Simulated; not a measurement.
## Bi started on an O site in α-quartz SiO2, 72 atoms, charge −1

All numbers come from an electronic-structure code (PAW, plane waves, no spin–orbit coupling) at the single k point (¼, ¼, ¼) without its symmetry partners. The atoms were relaxed with PBEsol in a fixed cell; other functionals are single points on those atoms unless said otherwise. The valence top and gap of the host come from its small cell on a dense mesh, with the band extrema sought between the mesh points, lined up by the mean potential, PBEsol gap 5.72 eV, HSE06 gap 7.67 eV, r²SCAN gap 6.49 eV. The charge correction uses an assumed dielectric constant of 4.5.

Cell: a = 9.902 Å, b = 9.902 Å, c = 10.886 Å, α = 90.00°, β = 90.00°, γ = 120.00°.

Nearest atoms after relaxation, from the placed atom (for vacancies from the middle of the vacant sites): Si at 2.46 Å, Si at 2.52 Å, O at 2.97 Å, O at 3.10 Å, Si at 3.19 Å, O at 3.23 Å, O at 3.26 Å, O at 3.33 Å.

Chemical potentials μ are those of reference phases of the elements at zero temperature by the same functional (the usual solids, diamond for C, grey Sn, and the molecules H2, N2, O2, F2, Cl2, Br2 and S8).

| functional | E(defect) − E(host) − Σ nμ + q·E_VBM (eV) | monopole (eV) | alignment (eV) | formation energy at E_F = VBM (eV) | moment (μB) | wall time, shared host |
| --- | --- | --- | --- | --- | --- | --- |
| PBEsol | 12.82 | 0.47 | -0.30 | 12.99 | 0 (no spin) | 4.6 min on 7 threads of Neoverse-V2 (relaxation) |
| HSE06 | 14.65 | 0.47 | -0.30 | 14.82 | 0 (no spin) | 4.5 min on 7 threads of Neoverse-V2 |
| r²SCAN | 13.75 | 0.47 | -0.30 | 13.92 | 0 (no spin) | 37 s on 7 threads of Neoverse-V2 |

HSE06 one-electron levels near the gap (the ten most localised at most), from the host's valence top, not corrected for the charge's images:

```
level (eV)  spin  filling  atoms sharing it  element of the atom with most weight
      2.47  both     2.00               5.6                                    Bi
      2.89  both     2.00               4.8                                    Bi
      4.87  both     2.00               3.1                                    Bi
```

r²SCAN one-electron levels near the gap (the ten most localised at most), from the host's valence top, not corrected for the charge's images:

```csv
level (eV),spin,filling,atoms sharing it,element of the atom with most weight
-0.08,both,2.00,32.5,spread
-0.05,both,2.00,36.8,spread
0.01,both,2.00,27.2,spread
0.03,both,2.00,33.0,spread
0.09,both,2.00,27.2,spread
0.13,both,2.00,19.6,O
2.06,both,2.00,5.8,Bi
2.42,both,2.00,5.1,Bi
4.32,both,2.00,3.2,Bi
```

All elements are taken at their own reference at once; growth conditions shift these energies, within the limits that competing phases set.

One k point and a cell of this size can leave errors of several tenths of an eV in such numbers.
